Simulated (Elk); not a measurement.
Doping BaS through the nuclear charge of Ba

In a virtual crystal each site holds one averaged atom with a fractional nuclear charge, a model of a random alloy or of doping without local disorder.

The cell is held:

```
cell (Å)
  0.0000 2.9385 2.9385
  2.9385 0.0000 2.9385
  2.9385 2.9385 0.0000
atom  nuclear charge  fractional position
  1  56.00  0.0000 0.0000 0.0000
  2  16.00  0.5000 0.5000 0.5000
```

This is a prototype cell at a chosen volume, and whether it is the ground state is a separate question.

Level of theory: DFT with PBE, scalar-relativistic, in Elk 11.2.3 (with local patches); a Γ-centred 9×9×9 k mesh, Fermi–Dirac smearing of 0.054 eV, R·Kmax = 7.5, lmax = 8, sphere radii Ba 2.40, S 2.40 bohr, no spin polarisation. all-electron APW+lo with Dirac cores.

Spin–orbit coupling is left out of the bands (the Dirac cores keep it), which matters for the heavy atoms. Elk's basis wasn't converged run by run; on seven test crystals its gaps without spin–orbit coupling lay within 0.04 eV of a second all-electron code.

Atom 1 changes charge, and the electrons follow. A fractional atom takes the basis of the next heavier element. The S 2p3/2 level counts as depth below the Fermi level (valence top where gapped). N(EF) comes from the interpolated density of states, gaps from the mesh and a band path.

```json
{"charges": "55.50 (Cs–Ba)", "gap (eV)": "0.00", "N(EF), interpolated DOS (states/eV/atom)": "0.99", "sphere electrons − Z, atom 1": "-3.008", "interstitial electrons": "3.821", "S 2p3/2 (eV)": "147.87"}
{"charges": "55.75 (Cs–Ba)", "gap (eV)": "0.00", "N(EF), interpolated DOS (states/eV/atom)": "0.83", "sphere electrons − Z, atom 1": "-3.065", "interstitial electrons": "3.837", "S 2p3/2 (eV)": "147.60"}
{"charges": "56.00 (Ba)", "gap (eV)": "?", "N(EF), interpolated DOS (states/eV/atom)": "0", "sphere electrons − Z, atom 1": "-3.133", "interstitial electrons": "3.866", "S 2p3/2 (eV)": "147.44"}
{"charges": "56.10 (Ba–La)", "gap (eV)": "0.00", "N(EF), interpolated DOS (states/eV/atom)": "0.11", "sphere electrons − Z, atom 1": "-3.164", "interstitial electrons": "3.906", "S 2p3/2 (eV)": "149.46"}
{"charges": "56.25 (Ba–La)", "gap (eV)": "0.00", "N(EF), interpolated DOS (states/eV/atom)": "0.20", "sphere electrons − Z, atom 1": "-3.212", "interstitial electrons": "3.966", "S 2p3/2 (eV)": "149.90"}
{"charges": "56.50 (Ba–La)", "gap (eV)": "0.00", "N(EF), interpolated DOS (states/eV/atom)": "0.33", "sphere electrons − Z, atom 1": "-3.286", "interstitial electrons": "?", "S 2p3/2 (eV)": "150.41"}
```

Question: What belongs in the row "56.50 (Ba–La)", column "interstitial electrons"?

Answer: 4.060.

Question: What belongs in the row "56.00 (Ba)", column "gap (eV)"?

Answer: 1.49.

Cost: 6 timed runs behind this (inputs of 2 atoms) took 14 to 21 s of wall time each (median 16 s), on one thread of Intel Xeon 6975P-C (Granite Rapids). Launch command: `OMP_NUM_THREADS=1 elk`. The hosts were shared with other jobs, which can slow a run.
